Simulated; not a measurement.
**Sr₂MgTaO₆: input and output**

input.yaml

```yaml
crystal:
  lattice:
    - [-0.00145, 5.530932, 0.0]
    - [5.529612, 0.0, 0.0]
    - [2.764766, 2.763952, -3.933965]
  atoms:
    - { symbol: Sr, position: [0.25154, 0.7515, 0.4998] }
    - { symbol: Sr, position: [0.74846, 0.2485, 0.5002] }
    - { symbol: Ta, position: [0.0, 0.0, 0.0] }
    - { symbol: Mg, position: [0.5, 0.5, 0.0] }
    - { symbol: O, position: [0.23148, 0.2408, 0.50606] }
    - { symbol: O, position: [0.76852, 0.7592, 0.49394] }
    - { symbol: O, position: [0.2188, 0.25862, 0.01536] }
    - { symbol: O, position: [0.7812, 0.74138, 0.98464] }
    - { symbol: O, position: [0.26686, 0.77728, 0.0164] }
    - { symbol: O, position: [0.73314, 0.22272, 0.9836] }
kpoints:
  mp_grid: { grid: [4, 4, 5], shift: [0.5, 0.5, 0.5] }
magnetization:
  spin_polarized: false
scf:
  occupations: { method: fermi_dirac }
  lower_state_search: "off"
  max_iter: 200
hamiltonian:
  pseudopotentials: { kind: paw }
  xc: r2scan
basis:
  ecutwfc: 500
  fft_grid_basis: typed
output:
  forces: true
  stress: true
  eigenvalues: true
  bader: true
  populations: true
  elf: true
  write_potential: true
  volumetric_format: npy
  dos:
    e_range: [-12, 8]
    de: 0.05
    projected: { site_lists: { Mg: [Mg], O: [O], Sr: [Sr], Ta: [Ta] } }
checkpoint:
  read: saved_state
```

The run starts from an earlier solution of this cell. 

Excerpt of what it printed:

```
SCF iter   1: F=-22406.6159 eV  Δρ=1.62e-3  dr2=4.88e-4  dr2_τ=2.04e-3
SCF iter   2: F=-22406.6163 eV  Δρ=8.56e-4  dr2=1.07e-4  dr2_τ=2.29e-4
SCF iter   3: F=-22406.6163 eV  Δρ=4.14e-4  dr2=3.79e-5  dr2_τ=5.09e-5
SCF iter   4: F=-22406.6165 eV  Δρ=8.03e-5  dr2=6.73e-6  dr2_τ=1.10e-6
SCF iter   5: F=-22406.6165 eV  Δρ=3.89e-5  dr2=1.44e-6  dr2_τ=3.37e-7
SCF iter   6: F=-22406.6165 eV  Δρ=1.02e-5  dr2=2.06e-7  dr2_τ=2.16e-8
SCF iter   7: F=-22406.6165 eV  Δρ=8.43e-6  dr2=8.90e-8  dr2_τ=7.90e-9
Free energy (F): -22406.6165 eV
Harris-Foulkes:  -22406.6165 eV  (|F-HF|=6.78e-8)
Internal energy: -22406.4334 eV  (E = F + TS)
E sigma→0 (E₀):  -22406.5250 eV
Entropy (-TS):   -0.1830 eV (-18.304 meV/atom)
Fermi energy:    9.1250 eV
--- Per-component energies (eV) ---
  E_band       = -595.5658
  E_kinetic    = 2008.1864
  E_local      = -5215.5948  (includes V_loc(G=0)·N_el)
  E_nonlocal   = 799.1676
  E_hartree    = 1734.9615
  E_xc         = -1008.0123
  E_vxc        = -1263.1349  (∫ρ·V_xc dr)
  E_paw        = -15110.9170  (= ΣΔE_a)
  E_vpaw       = -468.0132  (= ΣTr[D̂ρ^β])
  E_aug_tail   = 0.0061  (compensation charges beyond the density's cutoff)
  E_vtau       = 73.8886  (kinetic-family band-sum trace: ∫τ·v_τ [+ j·A + Jᵃ·Aᵃ] dr)
  E_ewald      = -5612.9647
  E_core_change = -1.2662  (= ΣΔE_core)
  E_smearing   = -0.1830  (= −TS)
--- Stress (GPa, compression-positive) ---
       12.6991       0.0222      -0.0370
        0.0222      11.3537       1.3352
       -0.0370       1.3352      10.9440
  P = ⅓ Tr σ = 11.6656 GPa (116.656 kbar)
--- Löwdin populations: 10 sites ---
  site symbol       q [e]
     0     Sr      8.2590
     1     Sr      8.2590
     2     Ta     11.4428
     3     Mg      8.4132
     4      O      6.9905
     5      O      6.9905
     6      O      6.9871
     7      O      6.9871
     8      O      6.9905
     9      O      6.9905
  spilling = 0.0087 (of n_electrons = 79.0000)
--- Bader charges: 10 sites ---
  site symbol  charge [e]  shift [e]
     0     Sr      1.6244     0.0000
     1     Sr      1.6244     0.0000
     2     Ta      2.9810     0.0085
     3     Mg      1.7537     0.0072
     4      O     -1.3309     0.0026
     5      O     -1.3309     0.0026
     6      O     -1.3288     0.0027
     7      O     -1.3288     0.0027
     8      O     -1.3321     0.0025
     9      O     -1.3321     0.0025
```

Origin: a known structure type with other elements, at an estimated volume, so it need not be a known compound. Caveats: many states at the Fermi level without spin polarisation, so a magnetic state may lie lower; the k mesh is coarse if the cell is a metal.

Run time: the run behind this (10 atoms in its input) took 3.7 min on one thread (processor not recorded). The program was a development build.
